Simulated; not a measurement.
**Turning moments in FeNi**

System: FeNi, a test cell of our own (not relaxed); the cell holds 4 atoms.

```xyz
4
Lattice="3.5019 0.0000 0.0000 0.0000 3.5019 0.0000 0.0000 0.0000 3.5019" Properties=species:S:1:pos:R:3 pbc="T T T"
Ni    0.0000    0.0000    0.0000
Ni    0.0000    1.7510    1.7510
Fe    1.7510    0.0000    1.7510
Fe    1.7510    1.7510    0.0000
```

Site labels below count the atoms in this order, from 1.

Computed with DFT, PBE, PAW (an earlier, harder data set), plane waves, scalar-relativistic.

```
Plane-wave cutoff : 920 eV
k-point mesh      : 3×3×3 (Γ-centred)
Occupations       : Fermi–Dirac smearing, 0.03 eV
Valence electrons : 68
```

Site vectors of these older runs were integrated over wider regions than atomic spheres, and need not add up to the total.

The mesh is coarse, so energy differences (and at times their sign) aren't converged.

Spins are non-collinear; moments are vectors (x, y, z) in μB. Without spin–orbit coupling a common rotation of all moments costs nothing, so only their relative directions matter.

By default the program goes on after convergence only on a hint of a lower state. With a search on, the program may also reshape the start on open shells.

Only this run was made, so its end need not be the lowest state of the cell.

(1) Start Ni1 (0.38, 0.01, 0.46), Ni2 (-0.55, -2.30, 0.38), Fe3 (0.13, -1.23, 2.17), Fe4 (-1.12, 1.23, -0.35); default search for lower states. What happens?

Answers

(1) It converges in 34 iterations: sizes Ni1 0.75, Ni2 0.75, Fe3 2.38, Fe4 2.38 μB (all parallel), net moment 6.22 μB; the program warns that the starting moments weren't kept.

The PBE single point behind this (4 atoms in its input) needed 78 s (wall time) on 2 threads (processor not recorded). The program was a development build.
